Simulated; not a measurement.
Cu Kα1 powder pattern (kinematic, no thermal factors).
2θ (°) (relative intensity): 14.87 (100), 19.30 (14), 24.45 (51), 30.00 (12), 33.75 (60), 35.92 (35), 37.06 (62), 39.17 (2), 42.11 (12), 45.69 (6), 45.77 (22), 50.03 (6), 50.11 (13), 52.64 (2), 55.02 (11), 57.99 (19), 60.37 (11), 61.72 (3), 61.78 (14), 62.35 (3), 62.55 (13), 65.92 (1), 68.87 (7), 70.98 (7), 72.22 (4), 72.81 (12), 73.00 (8), 76.33 (4), 78.87 (8), 78.93 (5), 82.20 (6), 83.89 (2), 85.94 (1), 86.12 (1), 88.60 (6)

The pattern is computed from a structure relaxed with DFT PBE, scalar-relativistic, plane waves, PAW. No spin polarisation. Its elements are Mg, Te.

Problem. Give the structure.

Solution. MgTe.
Space group P6/mmm (No. 191). a = 5.307 Å, b = 5.307 Å, c = 5.952 Å, α = 90.00°, β = 90.00°, γ = 120.00°
```tsv
atom	site	symmetry	x	y	z
Mg	2e	6mm	0.0000	0.0000	0.2391
Te	2d	-6m2	0.3333	0.6667	0.5000
```

A pattern alone doesn't exclude other cells with like lines; this is the one computed.

Another cell of MgTe relaxed alike, in Cmcm, lies 0.88 eV/atom lower, so this cell isn't the stable form at this level.

The structure comes from a generated guess; another structure or a mixture of phases may lie lower.

Wall times with 4 atoms in the input, where recorded: PBE single point, 90 s; PBE cell relaxation (2 runs), 67 s to 2.6 min each. They ran on one thread of Arm Neoverse V2. This isn't a like-for-like benchmark. The hosts were shared, and the program was a development build.
